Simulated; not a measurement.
# Energy ranking of Ca3TeRu2 structures

Theory: DFT PBE, scalar-relativistic, plane waves, PAW. All cells share a 420 eV cutoff and Γ-centred k meshes spaced at most about 0.3 Å⁻¹ (about 0.25 or finer for metals, 2π included). No spin polarisation.

Energies over the elements count from the elements' standard structures at the same level, with no fitted energy shifts.

These are static total energies at zero pressure. Larger cells and other orderings weren't all tried, so the list isn't exhaustive. Spin–orbit coupling, which can matter for Te, is left out. The reference form of Te is held partly by dispersion forces, which this level lacks.

Invented guesses were relaxed alike, and ends that match in structure were merged. ΔE counts from the first row. Coordination counts Ca or Ru atoms around Te (for each partner element, those within 1.25 times its shortest distance or 1.15 times the sum of covalent radii, where it is the nearest in units of that sum or under 1.3; the shortest distance is added where it is long for a bond). The ends were matched against large subsets of the Crystallography Open Database and the Materials Project, so a missing match doesn't prove that a structure is unreported.

| # | reached from | type and space group | atoms | Å³/atom | coordination | ΔE (meV/atom) | gap on mesh (eV) | in databases |
| --- | --- | --- | --- | --- | --- | --- | --- | --- |
| 1 | Zr2CuSb3 type (P-4m2) | P-4m2 (No. 115) | 6 | 24.2 | Te 12 | 0 | 0.00 | no match |
| 2 | random cell | P-4m2 (No. 115) | 6 | 35.2 | Te 10 | 451 | 0.00 | no match |
| 3 | LaCu3Ni2 type (P6/mmm) | P6/mmm (No. 191) | 6 | 24.5 | Te 18 from 3.6 Å | 462 | 0.00 | no match |
| 4 | random cell | P6/mmm (No. 191) | 6 | 41.2 | Te 2 | 675 | 0.00 | no match |

The lowest: Space group P-4m2 (No. 115), tetragonal, a = 4.435 Å, c = 7.395 Å. Ca on a site of symmetry -4m2 is surrounded by 4 Ru at 2.75 Å, 4 Te at 3.14 Å and 4 Ca at 3.49 Å; Ca on a site of symmetry 2mm is surrounded by 1 Ru at 3.08 Å, 4 Ru at 3.31 Å, 2 Ca at 3.49 Å, 2 Te at 3.49 Å and 4 Ca at 3.73 Å; around Te lie 4 Ru at 2.75 Å, 4 Ca at 3.14 Å and 4 Ca at 3.49 Å; around Ru lie 2 Ca at 2.75 Å, 2 Te at 2.75 Å, 1 Ca at 3.08 Å and 4 Ca at 3.31 Å. Its energy over the elements is +0.01 eV/atom. The formation energy is too near zero to say whether this cell lies below the elements. An observed structure of this formula, if there is one, may be missing.

Space group P-4m2 (No. 115). a = 4.435 Å, b = 4.435 Å, c = 7.395 Å, α = 90.00°, β = 90.00°, γ = 90.00°
```tsv
atom	site	symmetry	x	y	z
Ca	1b	-4m2	0.5000	0.5000	0.0000
Ca	2g	2mm.	0.0000	0.5000	0.3640
Te	1a	-4m2	0.0000	0.0000	0.0000
Ru	2g	2mm.	0.0000	0.5000	0.7808
```

The second: Space group P-4m2 (No. 115), tetragonal, a = 4.498 Å, c = 10.439 Å. Ca on a site of symmetry 2mm has 2 Ru at 2.83 Å and 1 Te at 3.22 Å; around Ca on a site of symmetry -4m2 lie 4 Ru at 2.71 Å and 4 Te at 3.18 Å; around Te lie 4 Ru at 2.71 Å and 6 Ca at 3.18–3.22 Å; Ru is surrounded by 2 Te at 2.71 Å and 4 Ca at 2.71–2.83 Å. Counting Ca or Ru atoms around Te, the first has Te 12 and the second has Te 10. Cells relaxed within their symmetry can be saddle points. Some candidate types were left out of the draw beforehand, so a known form may be missing.
